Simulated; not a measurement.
**What a trial cell of K2Ba relaxes into**

Computed with an electronic-structure code, DFT PBE, scalar-relativistic, plane waves, PAW. Cutoff 420 eV, Γ-centred k mesh, Gaussian smearing, no spin polarisation in the final step.

The start puts K2Ba on the cubic Laves (C15) structure type (Fd-3m, No. 227), with Ba in place of Mg, K in place of Cu, at a guessed volume.

```xyz
6
Lattice="0.0000 4.8191 4.8191 4.8191 0.0000 4.8191 4.8191 4.8191 0.0000" Properties=species:S:1:pos:R:3 pbc="T T T"
K     6.0239    6.0239    6.0239
K     6.0239    3.6143    3.6143
K     3.6143    3.6143    6.0239
K     3.6143    6.0239    3.6143
Ba    0.0000    0.0000    0.0000
Ba    2.4095    2.4095    2.4095
```

Cell and atoms relax at zero pressure; the relaxation can't lower the symmetry of the start. After a coarse first stage the cell is made exact in the group found at 0.06 Å.

The zero of energy is the elements' standard structures at the same level; no fitted shifts are applied.

Which crystal results?

It keeps Fd-3m (No. 227). The result has the cubic Laves (C15) structure. Conventional cell: a = 11.828 Å. K has 6 K at 4.18 Å and 6 Ba at 4.90 Å; Ba is coordinated by 12 K at 4.90 Å and 4 Ba at 5.12 Å.

Space group Fd-3m:1 (No. 227). a = 11.828 Å, b = 11.828 Å, c = 11.828 Å, α = 90.00°, β = 90.00°, γ = 90.00°
```csv
atom,site,symmetry,x,y,z
K,16c,.-3m,0.1250,0.1250,0.1250
Ba,8b,-43m,0.0000,0.0000,0.5000
```

What are its volume, energy, density and gap?

The volume per atom is 68.94 Å³ and the density is 1.73 g/cm³. The energy over the elements is 0.11 eV/atom and the gap on the 6×6×6 mesh is 0 eV (a metal).

The final run used a 6×6×6 mesh on its 6-atom cell and 0.10 eV smearing. For metals, differences of a few meV/atom aren't resolved. A later test with randomly moved atoms came back to it.

Cost: 5 runs of about 9.4 core-minutes in all, on Intel Xeon Platinum 8259CL (Skylake/Cascade Lake) (shared hosts).